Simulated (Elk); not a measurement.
Structural energies of virtual metals along a row

Elk 11.2.3 (with local patches), all-electron APW+lo under PBE, scalar-relativistic bands without spin–orbit coupling, R·Kmax = 7.5, k spacing 0.17 Å⁻¹, smearing 0.05 to 0.08 eV. Each row is a metal of one kind of atom with the nuclear charge Z (fractional values are virtual atoms), in bcc, fcc and hcp (c/a = 1.62) at the volume given, which was set and not relaxed, so trends mix Z with V. N(EF) comes from the interpolated density of states. Spin is left out. Energies are extrapolated to zero smearing and carry up to 10 meV/atom of mesh noise.

```tsv
Z	V (Å³/atom)	fcc − bcc (meV/atom)	hcp − bcc (meV/atom)	N(EF) bcc (states/eV)	sphere radius (bohr)
71.41	27.78	?	?	2.49	2.60
72.19	22.84	?	-105	2.02	2.60
77.00	12.77	-826	-727	1.78	2.29
78.19	15.13	-60	22	0.91	2.42
```

Task: Fill in "hcp − bcc (meV/atom)" for the row "71.41".

Result: -212.

Task: What belongs in the row "71.41", column "fcc − bcc (meV/atom)"?

Result: -150.

Task: Fill in "fcc − bcc (meV/atom)" for the row "72.19".

Result: -80.

Time and hardware: 12 timed runs behind this took 19 s to 2.5 min of wall time each (median 44 s), on one thread of various AMD EPYC, Arm Neoverse and Intel Xeon processors. Launch command: `OMP_NUM_THREADS=1 elk`. The hosts were shared with other jobs.
